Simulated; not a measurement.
# TaF₄, before and after

The guess for TaF₄ was made by a generator: species swapped into a database cell of SnF4 (I4/mmm, No. 139), with Ta on the Sn sites. Its size is a rough estimate.

start.cif

```cif
data_structure
_symmetry_space_group_name_H-M 'I4/mmm'
_symmetry_Int_Tables_number 139
_cell_length_a 3.8602
_cell_length_b 3.8602
_cell_length_c 7.3537
_cell_angle_alpha 90.000
_cell_angle_beta 90.000
_cell_angle_gamma 90.000
_cell_volume 109.58
loop_
_atom_site_label
_atom_site_type_symbol
_atom_site_symmetry_multiplicity
_atom_site_Wyckoff_symbol
_atom_site_fract_x
_atom_site_fract_y
_atom_site_fract_z
_atom_site_occupancy
Ta1 Ta 2 a 0.00000 0.00000 0.00000 1
F1 F 4 e 0.50000 0.50000 0.25561 1
F2 F 4 c 0.00000 0.50000 0.00000 1
```

These are results of DFT PBE, scalar-relativistic, plane waves, PAW, not measurements. Cutoff 420 eV, Gaussian smearing, Γ-centred meshes. Cell and atoms relax first on a coarse mesh, the cell is then made exact in the group found at 0.06 to 0.08 Å, and last on a converged mesh; the steps can't lower the symmetry of their start. No spin polarisation.

end.cif

```cif
data_structure
_symmetry_space_group_name_H-M 'I4/mmm'
_symmetry_Int_Tables_number 139
_cell_length_a 4.1202
_cell_length_b 4.1202
_cell_length_c 9.0701
_cell_angle_alpha 90.000
_cell_angle_beta 90.000
_cell_angle_gamma 90.000
_cell_volume 153.98
loop_
_atom_site_label
_atom_site_type_symbol
_atom_site_symmetry_multiplicity
_atom_site_Wyckoff_symbol
_atom_site_fract_x
_atom_site_fract_y
_atom_site_fract_z
_atom_site_occupancy
Ta1 Ta 2 a 0.00000 0.00000 0.00000 1
F1 F 4 e 0.50000 0.50000 0.29208 1
F2 F 4 c 0.00000 0.50000 0.00000 1
```

The symmetry stays I4/mmm (No. 139). The volume per atom grows by 40.5 %, from 11.0 to 15.4 Å³. The shortest distance goes from 1.80 Å (Ta–F) to 1.89 Å (Ta–F). The ratio c/a of the conventional cell changes by a factor of 1.16.

```yaml
Volume_per_atom: 15.4 Å³
Density: 5.5 g/cm³
Formation_energy: −2.90 eV/atom
Gap_on_the_10×10×10_mesh_of_the_5-atom_cell: 0 eV (a metal)
```

Formation energies are uncorrected and refer to the elements' standard structures at the same level (F₂ as a molecule). It lies below the elements, which doesn't yet make it stable against other compounds or structures.

The last run used Gaussian smearing of 0.10 eV. Weakly bound directions are ill-defined at this level, which has no dispersion term. These runs have no spin–orbit coupling, which can matter for Ta. An odd number of electrons in the primitive cell allows no gap without spin; a larger cell or a magnetic state could open one. The cell is a metal run without spin; a magnetic state may lie lower. A structure relaxed within its symmetry needn't be a true minimum.

Wall times with 5 atoms in the input, where recorded: PBE single point (2 runs), 10 s each; PBE cell relaxation (3 runs), 16 s to 3 min each. They ran on one thread of Arm Neoverse V2. Launch command: `dft run input.yaml --threads 1 --pin off --max-ram 2560MiB --backend cpu --events-out ev --progress --plain --runs-dir out`. This isn't a like-for-like benchmark. The hosts were shared, so the times are rough. The program was a development build.
